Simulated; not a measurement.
# LaHg (CsCl type): zero-pressure volume and bulk modulus with r²SCAN + D3(BJ)-ATM

What volume and stiffness does r²SCAN + D3(BJ)-ATM give for LaHg (CsCl type)?

Computed with an electronic-structure code (DFT r²SCAN + D3(BJ)-ATM, scalar-relativistic, plane waves, PAW, unless a step's input says otherwise).

### Step 1. Starting point

Symmetry: Pm-3m, No. 221, cubic system. Conventional cell: a = 3.837 Å, b = 3.837 Å, c = 3.837 Å, α = 90.00°, β = 90.00°, γ = 90.00°. La (site symmetry m-3m) has 8 Hg at 3.32 Å as nearest neighbours. Around Hg (site symmetry m-3m) lie 8 La at 3.32 Å.

Structure file:

```xyz
2
Lattice="3.8370 0.0000 0.0000 0.0000 3.8370 0.0000 0.0000 0.0000 3.8370" Properties=species:S:1:pos:R:3 pbc="T T T"
La    0.0000    0.0000    0.0000
Hg    1.9185    1.9185    1.9185
```

An earlier run on this cell at PBE gave 3.61 GPa at 28.245 Å³/atom (8×8×8 mesh), metallic. The cell is compressed at this level.

### Step 2. At the given cell

input.yaml reads:

```yaml
crystal:
  lattice:
    - [3.8369977981, 0.0, 0.0]
    - [0.0, 3.8369977981, 0.0]
    - [0.0, 0.0, 3.8369977981]
  atoms:
    - { symbol: La, position: [0.0, 0.0, 0.0] }
    - { symbol: Hg, position: [0.5, 0.5, 0.5] }
basis:
  ecutwfc: 500
  ecutrho_ratio: 4
kpoints:
  mp_grid: { grid: [8, 8, 8] }
hamiltonian:
  xc: r2scan
  dispersion: d3bjatm
scf:
  occupations: { method: gaussian, width: 0.05 }
output:
  forces: true
  stress: true
  eigenvalues: true
```

Started as:

```console
> dft run input.yaml --threads 4 --pin off --max-ram 6144MiB --backend cpu --events-out ev --progress --plain --runs-dir out
```

After this run come: A step to a new volume; A step to a new volume; Volume × 0.98 of the new zero; Volume × 1.02 of the new zero; Volume × 0.96 of the new zero; Volume × 1.04 of the new zero.

**Question.** What will these runs give? Wanted: V0; B0; gap on the mesh; dispersion energy.

The runs gave:

| quantity | value |
| --- | --- |
| V0 | 29.178 Å³/atom |
| B0 | 60 GPa |
| gap on the mesh | none (metal) |
| dispersion energy | -178 meV/atom |
| time in all | 15 s |

What this shows: r²SCAN + D3(BJ)-ATM puts the minimum at 29.18 Å³/atom, +3.3 % from the cell given, which stood at 3.6 GPa under PBE, with a bulk modulus of 60 GPa. Spin–orbit coupling is left out, though the cell holds Hg; in elements this heavy it can shift levels and gaps by tenths of an eV.

Time and hardware: 8 of the runs behind this (inputs of 2 atoms) took 0.77 to 2.1 s of wall time each (median 2.1 s), on 4 threads of Arm Neoverse V1. Of these: PBE single point, 0.77 s. The hosts were shared with other jobs. The program was a development build.
